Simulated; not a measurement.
# TlBr: all-electron results

```
Tl Br
1.0
     5.71009    0.00000    0.00000
    -2.85504    4.94508    0.00000
     0.00000    0.00000    6.73814
Tl Br
2 2
Direct
  0.33333 0.66667 0.93824
  0.66667 0.33333 0.43824
  0.33333 0.66667 0.43776
  0.66667 0.33333 0.93776
```

Atom numbers follow the list: Tl1, Tl2, Br3, Br4.

The cell was built from the wurtzite type and relaxed in the same program, and has space group P6_3/mmc; it needn't be a known or the stable phase. The relaxation left the symmetry of that type.

Spin–orbit coupling is left out, though it moves levels of the heavy atoms by tenths of an eV or more.

Methods: DFT, PBE, all-electron LAPW, scalar-relativistic; DFT, PBE, PAW with the program's default frozen-core files, scalar-relativistic; DFT, PBE, all-electron PAW with datasets made for the crystal, scalar-relativistic.

For LAPW: a Γ-centred 8×8×5 k mesh, Fermi–Dirac smearing of 0.05 eV, basis error target 1 meV/atom, no spin polarisation. PAW takes a cutoff of 420 eV at this cell. The crystal-made all-electron datasets (AE datasets) take a cutoff of 240 eV at this cell. The runs share mesh, smearing and spin set-up. Values come from LAPW unless marked.

No spin–orbit coupling: at heavy atoms the gradients can be off by tens of per cent for that reason.

```yaml
Band_gap: 3.09 eV, direct at H (0.333, 0.333, 0.5)
Löwdin_charges_with_0.04_e_of_the_cell_spilling_out_of_the_atomic_basis_so_their_sizes_and_signs_hang_on_that_basis: Tl1 0.28, Br3 -0.26 e
Bader_charges_from_the_PAW_run: Tl1 +0.66, Br3 -0.66 e
Field_gradients_Vzz_crystal-made_datasets: Tl1 -1.29 (η = 0.00), Br3 0.36 (η = 0.00) in 10²¹ V/m²
Volume_per_atom: 47.57 Å³
Pressure_at_this_cell: 0.00 GPa
```

Timing: 3 timed runs behind this (inputs of 4 atoms) needed 48 s to 2.6 min of wall time each, on one thread (processor not recorded). Launch command: `dft run input.yaml --threads 1 --pin off --max-ram 3072MiB --backend cpu --events-out ev --progress --plain --runs-dir out`. The program was a development build.
